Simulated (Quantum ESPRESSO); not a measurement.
# GaAs (F-43m): modes at Γ and the response to a field

Which modes does GaAs (F-43m) have at the zone centre?

Main program and level: Quantum ESPRESSO 7.5; DFT LDA, scalar-relativistic, plane waves, GBRV ultrasoft pseudopotentials.

### Step 1. The starting structure

The structure is cubic, space group F-43m (No. 216). The conventional cell has a = 5.654 Å, b = 5.654 Å, c = 5.654 Å, α = 90.00°, β = 90.00°, γ = 90.00°. Ga has 4 As at 2.45 Å nearest. Nearest to As lie 4 Ga at 2.45 Å. Farther neighbours are not listed.

As a file:

```cif
data_structure
_symmetry_space_group_name_H-M 'F-43m'
_symmetry_Int_Tables_number 216
_cell_length_a 5.6537
_cell_length_b 5.6537
_cell_length_c 5.6537
_cell_angle_alpha 90.000
_cell_angle_beta 90.000
_cell_angle_gamma 90.000
_cell_volume 180.72
loop_
_atom_site_label
_atom_site_type_symbol
_atom_site_symmetry_multiplicity
_atom_site_Wyckoff_symbol
_atom_site_fract_x
_atom_site_fract_y
_atom_site_fract_z
_atom_site_occupancy
Ga1 Ga 4 a 0.00000 0.00000 0.00000 1
As1 As 4 d 0.25000 0.25000 0.75000 1
```

### Step 2. A first look

A cheap run with smearing and empty bands tells whether the crystal has a gap, which decides between fixed occupations and smearing later on.

The input, probe.in:

```
 &control
    calculation='scf',
    prefix='x',
    outdir='./tmp',
    pseudo_dir='./pseudo',
    tprnfor=.true.,
    tstress=.true.,
    verbosity='high',
 /
 &system
    ibrav=2,
    celldm(1)=10.68394459,
    nat=2,
    ntyp=2,
    ecutwfc=50.0,
    ecutrho=400.0,
    occupations='smearing',
    smearing='gaussian',
    degauss=0.01,
 /
 &electrons
    conv_thr=1.0d-07,
    mixing_beta=0.7,
    electron_maxstep=100,
 /
ATOMIC_SPECIES
 Ga     69.7230  Ga.upf
 As     74.9216  As.upf
ATOMIC_POSITIONS crystal
 Ga     0.000000000   0.000000000   0.000000000
 As     0.250000000   0.250000000   0.250000000
K_POINTS automatic
 6 6 6 0 0 0
```

Launch:

```
OMP_NUM_THREADS=1 mpirun -n 4 pw.x -nk 4 -in probe.in > probe.out
```

The program printed:

```text
[banners, grids, parts of the stress and lines that vanish by symmetry left out]
Program PWSCF v.7.5
     bravais-lattice index     =            2
     lattice parameter (alat)  =      10.6839  a.u.
[...]
kinetic-energy cutoff     =      50.0000  Ry
     charge density cutoff     =     400.0000  Ry
     scf convergence threshold =      1.0E-07
[...]
Exchange-correlation= SLA  PZ   NOGX NOGC
                           (   1   1   0   0   0   0   0)
[...]
24 Sym. Ops. (no inversion) found
[...]
(     0          1          0      )
                  (     0          0          1      )
[...]
(  0.0000000  1.0000000  0.0000000 )
                  (  0.0000000  0.0000000  1.0000000 )
[...]
(     1          0         -1      )
                  (     0          0         -1      )
[...]
(  0.0000000  1.0000000  0.0000000 )
[...]
(    -1          0          1      )
                  (    -1          0          0      )
[...]
(  0.0000000  0.0000000  1.0000000 )
                  (  0.0000000 -1.0000000  0.0000000 )
[...]
number of k points=    16  Gaussian smearing, width (Ry)=  0.0100
[...]
End of self-consistent calculation
[...]
the Fermi energy is     7.1527 ev
!    total energy              =    -454.82494452 Ry
[...]
convergence has been achieved in  10 iterations
[...]
atom    1 type  1   force =    -0.00000000   -0.00000000    0.00000000
     atom    2 type  2   force =    -0.00000000   -0.00000000    0.00000000
[...]
Total force =     0.000000     Total SCF correction =     0.000000
[...]
total   stress  (Ry/bohr**3)                   (kbar)     P=      -22.49
[...]
XML data file, charge density, pseudopotentials, collected wavefunctions

   JOB DONE.
```

Elapsed: 4.4 s, on 4 MPI ranks of Arm Neoverse V2, shared host; 17 s of CPU time.

Read from the output:

```
volume per atom   : 22.59 Å³
pressure          : -2.249 GPa
gap on the k-mesh : 0.2854 eV
```

A gap of 0.29 eV on this mesh is too small to trust, so smearing is kept; the start stands at -2.2 GPa.

### Step 3. Relaxing the cell and atoms

The relaxation runs at a cutoff a fifth above that of the response, since stress converges more slowly with the basis than frequencies do. Forces and stress are brought to rest with tight thresholds.

The input, relax.in:

```
 &control
    calculation='vc-relax',
    prefix='x',
    outdir='./tmp',
    pseudo_dir='./pseudo',
    tprnfor=.true.,
    tstress=.true.,
    forc_conv_thr=2.0d-05,
    etot_conv_thr=1.0d-07,
    nstep=40,
 /
 &system
    ibrav=2,
    celldm(1)=10.68394459,
    nat=2,
    ntyp=2,
    ecutwfc=60,
    ecutrho=480.0,
    occupations='smearing',
    smearing='gaussian',
    degauss=0.002,
 /
 &electrons
    conv_thr=1.0d-11,
    mixing_beta=0.7,
    electron_maxstep=100,
 /
 &ions
 /
 &cell
    press_conv_thr=0.2,
 /
ATOMIC_SPECIES
 Ga     69.7230  Ga.upf
 As     74.9216  As.upf
ATOMIC_POSITIONS crystal
 Ga     0.000000000   0.000000000   0.000000000
 As     0.250000000   0.250000000   0.250000000
K_POINTS automatic
 12 12 12 0 0 0
```

Launch:

```
OMP_NUM_THREADS=1 mpirun -n 4 pw.x -nk 4 -in relax.in > relax.out
```

The program printed:

```text
[banners, grids, parts of the stress and lines that vanish by symmetry left out]
[banner, memory and clock lines left out]
Program PWSCF v.7.5

[...]
kinetic-energy cutoff     =      60.0000  Ry
     charge density cutoff     =     480.0000  Ry
     scf convergence threshold =      1.0E-11
[...]
energy convergence thresh.=      1.0E-07
     force convergence thresh. =      2.0E-05
     press convergence thresh. =      2.0E-01
     Exchange-correlation= SLA  PZ   NOGX NOGC
                           (   1   1   0   0   0   0   0)
[...]
24 Sym. Ops. (no inversion) found
[...]
number of k points=    72  Gaussian smearing, width (Ry)=  0.0020
[...]
End of self-consistent calculation
[...]
the Fermi energy is     7.1046 ev
!    total energy              =    -454.82749222 Ry
[...]
convergence has been achieved in  14 iterations
[...]
atom    1 type  1   force =     0.00000000    0.00000000   -0.00000000
     atom    2 type  2   force =     0.00000000    0.00000000    0.00000000
     Total force =     0.000000     Total SCF correction =     0.000000
[...]
total   stress  (Ry/bohr**3)                   (kbar)     P=      -16.38
[...]
number of bfgs steps    =   0
[...]
CELL_PARAMETERS (alat= 10.68394459)
[...]
ATOMIC_POSITIONS (crystal)
Ga              -0.0000000000        0.0000000000        0.0000000000
As               0.2500000000        0.2500000000        0.2500000000
[...]
New effective cutoffs (rho, wfc):  482.39   60.33
[...]
End of self-consistent calculation
[...]
the Fermi energy is     7.2711 ev
!    total energy              =    -454.82772457 Ry
[...]
convergence has been achieved in   6 iterations
[...]
atom    1 type  1   force =    -0.00000000    0.00000000   -0.00000000
     atom    2 type  2   force =     0.00000000    0.00000000    0.00000000
     Total force =     0.000000     Total SCF correction =     0.000000
[...]
total   stress  (Ry/bohr**3)                   (kbar)     P=      -10.75
[...]
number of bfgs steps    =   1
[...]
CELL_PARAMETERS (alat= 10.68394459)
[...]
ATOMIC_POSITIONS (crystal)
Ga              -0.0000000000       -0.0000000000        0.0000000000
As               0.2500000000        0.2500000000        0.2500000000
[...]
New effective cutoffs (rho, wfc):  486.45   60.84
[...]
End of self-consistent calculation
[...]
the Fermi energy is     7.5240 ev
!    total energy              =    -454.82788091 Ry
[...]
convergence has been achieved in   8 iterations
[...]
atom    1 type  1   force =    -0.00000000   -0.00000000   -0.00000000
     atom    2 type  2   force =     0.00000000    0.00000000    0.00000000
     Total force =     0.000000     Total SCF correction =     0.000000
[...]
total   stress  (Ry/bohr**3)                   (kbar)     P=       -1.83
[...]
number of bfgs steps    =   2
[...]
CELL_PARAMETERS (alat= 10.68394459)
[...]
ATOMIC_POSITIONS (crystal)
[...]
New effective cutoffs (rho, wfc):  487.28   60.94
[...]
End of self-consistent calculation
[...]
the Fermi energy is     7.5757 ev
!    total energy              =    -454.82788554 Ry
[...]
convergence has been achieved in   7 iterations
[...]
atom    1 type  1   force =    -0.00000000   -0.00000000   -0.00000000
     atom    2 type  2   force =     0.00000000    0.00000000    0.00000000
     Total force =     0.000000     Total SCF correction =     0.000000
[...]
total   stress  (Ry/bohr**3)                   (kbar)     P=        0.05
[...]
number of bfgs steps    =   3
[...]
small trust_radius: resetting bfgs history
[...]
CELL_PARAMETERS (alat= 10.68394459)
[...]
ATOMIC_POSITIONS (crystal)
[...]
New effective cutoffs (rho, wfc):  487.27   60.94
[...]
End of self-consistent calculation
[...]
the Fermi energy is     7.5752 ev
!    total energy              =    -454.82788554 Ry
[...]
convergence has been achieved in   4 iterations
[...]
atom    1 type  1   force =     0.00000000    0.00000000   -0.00000000
     atom    2 type  2   force =    -0.00000000   -0.00000000   -0.00000000
     Total force =     0.000000     Total SCF correction =     0.000000
[...]
total   stress  (Ry/bohr**3)                   (kbar)     P=        0.03
[...]
bfgs converged in   5 scf cycles and   4 bfgs steps
[...]
End of BFGS Geometry Optimization
     Final enthalpy           =    -454.8278855412 Ry
     File ./tmp/x.bfgs deleted, as requested
[...]
CELL_PARAMETERS (alat= 10.68394459)
[...]
ATOMIC_POSITIONS (crystal)
Ga               0.0000000000       -0.0000000000        0.0000000000
As               0.2500000000        0.2500000000        0.2500000000
[...]
Final scf calculation at the relaxed structure.
[...]
kinetic-energy cutoff     =      60.0000  Ry
     charge density cutoff     =     480.0000  Ry
     scf convergence threshold =      1.0E-13
[...]
press convergence thresh. =      2.0E-01
     Exchange-correlation= SLA  PZ   NOGX NOGC
                           (   1   1   0   0   0   0   0)
[...]
24 Sym. Ops. (no inversion) found
[...]
number of k points=    72  Gaussian smearing, width (Ry)=  0.0020
[...]
End of self-consistent calculation
[...]
the Fermi energy is     7.5753 ev
!    total energy              =    -454.82782496 Ry
[...]
convergence has been achieved in  16 iterations
[...]
atom    1 type  1   force =     0.00000000    0.00000000    0.00000000
     atom    2 type  2   force =     0.00000000    0.00000000    0.00000000
     Total force =     0.000000     Total SCF correction =     0.000000
[...]
total   stress  (Ry/bohr**3)                   (kbar)     P=        0.22
[...]
XML data file, charge density, pseudopotentials, collected wavefunctions
```

It took 82 s on 4 MPI ranks.

Step by step:

| step | energy less that of the first step (eV) | largest force (eV/Å) | pressure (GPa) | volume (Å³) |
| --- | --- | --- | --- | --- |
| 1 | 0.0000 | 0.0000 | -1.64 | 45.18 |
| 2 | -0.0032 | 0.0000 | -1.07 | 44.80 |
| 3 | -0.0053 | 0.0000 | -0.18 | 44.24 |
| 4 | -0.0054 | 0.0000 | 0.01 | 44.13 |
| 5 | -0.0054 | 0.0000 | 0.00 | 44.13 |
| 6 | -0.0045 | 0.0000 | 0.02 | 44.13 |

| conventional cell, symmetrised | before | after | change |
| --- | --- | --- | --- |
| a (Å) | 5.654 | 5.610 | -0.8 % |
| b (Å) | 5.654 | 5.610 | -0.8 % |
| c (Å) | 5.654 | 5.610 | -0.8 % |
| volume (Å³/atom) | 22.59 | 22.07 | -2.3 % |

Final coordinates:

```
Ga As
1.0
    -2.80481    0.00000    2.80481
     0.00000    2.80481    2.80481
    -2.80481    2.80481    0.00000
Ga As
1 1
Direct
  0.00000 0.00000 0.00000
  0.25000 0.25000 0.25000
```

The last row of the table of steps is pw.x's closing run on a basis chosen anew for the final cell, so its energy can jump.

Numbers from this step:

```
volume per atom   : 22.07 Å³
pressure          : 0.02200 GPa
gap on the k-mesh : 0.4665 eV
```

The volume changes by -2.3 % from the cell with which this run began.

### Step 4. Self-consistent run for the response

The response is built on this ground state, so it is converged far tighter than an energy would need. Smearing stays on, as the first look found no gap above 0.3 eV.

The input, scf.in:

```
 &control
    calculation='scf',
    prefix='x',
    outdir='./tmp',
    pseudo_dir='./pseudo',
    tprnfor=.true.,
    tstress=.true.,
 /
 &system
    ibrav=2,
    celldm(1)=10.60064194,
    nat=2,
    ntyp=2,
    ecutwfc=50.0,
    ecutrho=400.0,
    occupations='smearing',
    smearing='gaussian',
    degauss=0.002,
 /
 &electrons
    conv_thr=1.0d-12,
    mixing_beta=0.7,
    electron_maxstep=100,
 /
ATOMIC_SPECIES
 Ga     69.7230  Ga.upf
 As     74.9216  As.upf
ATOMIC_POSITIONS crystal
 Ga     0.000000000   0.000000000   0.000000000
 As     0.250000000   0.250000000   0.250000000
K_POINTS automatic
 10 10 10 0 0 0
```

Launch:

```
OMP_NUM_THREADS=1 mpirun -n 4 pw.x -nk 4 -in scf.in > scf.out
```

The program printed:

```text
[banners, grids, parts of the stress and lines that vanish by symmetry left out]
[banner, memory and clock lines left out]
Program PWSCF v.7.5

[...]
kinetic-energy cutoff     =      50.0000  Ry
     charge density cutoff     =     400.0000  Ry
     scf convergence threshold =      1.0E-12
[...]
Exchange-correlation= SLA  PZ   NOGX NOGC
                           (   1   1   0   0   0   0   0)
[...]
24 Sym. Ops. (no inversion) found
[...]
number of k points=    47  Gaussian smearing, width (Ry)=  0.0020
[...]
End of self-consistent calculation
[...]
the Fermi energy is     7.5761 ev
!    total energy              =    -454.82724612 Ry
[...]
convergence has been achieved in  15 iterations
[...]
atom    1 type  1   force =     0.00000000    0.00000000    0.00000000
     atom    2 type  2   force =     0.00000000    0.00000000    0.00000000
     Total force =     0.000000     Total SCF correction =     0.000000
[...]
total   stress  (Ry/bohr**3)                   (kbar)     P=       -0.31
[...]
XML data file, charge density, pseudopotentials, collected wavefunctions
```

Elapsed: 11 s, on 4 MPI ranks.

This step gave:

```yaml
pressure: -0.031 GPa
gap_on_the_k_mesh: 0.4663 eV
```

The cell stands at -0.031 GPa, close enough for phonons.

### Step 5. Self-consistent run for the response

The smeared run left no partial occupations, so the cell has a gap; with fixed occupations the field response becomes possible.

Changes to scf.in since step 4:

```diff
@@ -15,5 +15,4 @@
     ecutrho=400.0,
-    occupations='smearing',
-    smearing='gaussian',
-    degauss=0.002,
+    occupations='fixed',
+    nbnd=14,
  /
```

The program printed:

```text
[banners, grids, parts of the stress and lines that vanish by symmetry left out]
[banner, memory and clock lines left out]
Program PWSCF v.7.5

[...]
kinetic-energy cutoff     =      50.0000  Ry
     charge density cutoff     =     400.0000  Ry
     scf convergence threshold =      1.0E-12
[...]
Exchange-correlation= SLA  PZ   NOGX NOGC
                           (   1   1   0   0   0   0   0)
[...]
24 Sym. Ops. (no inversion) found
[...]
number of k points=    47
[...]
End of self-consistent calculation
[...]
highest occupied, lowest unoccupied level (ev):     7.2743    7.7406
!    total energy              =    -454.82724612 Ry
[...]
convergence has been achieved in  16 iterations
[...]
atom    1 type  1   force =     0.00000000    0.00000000    0.00000000
     atom    2 type  2   force =     0.00000000    0.00000000    0.00000000
     Total force =     0.000000     Total SCF correction =     0.000000
[...]
total   stress  (Ry/bohr**3)                   (kbar)     P=       -0.32
[...]
XML data file, charge density, pseudopotentials, collected wavefunctions
```

Elapsed: 11 s, on 4 MPI ranks.

Numbers from this step:

* pressure: -0.032 GPa

(Continued in part 2 of 4.)

[Host names and launcher messages were left out of these logs when they were recorded.]

[Logs are printed without paths, hosts, clocks, repeated set-up lines and the standing remarks that a program may print on its own settings, such as how far it seeks lower states.]

[Hosts, paths, dates, database ids (printed as entryN), source tags and the programs' standing remarks are cut or masked in the printed files.]
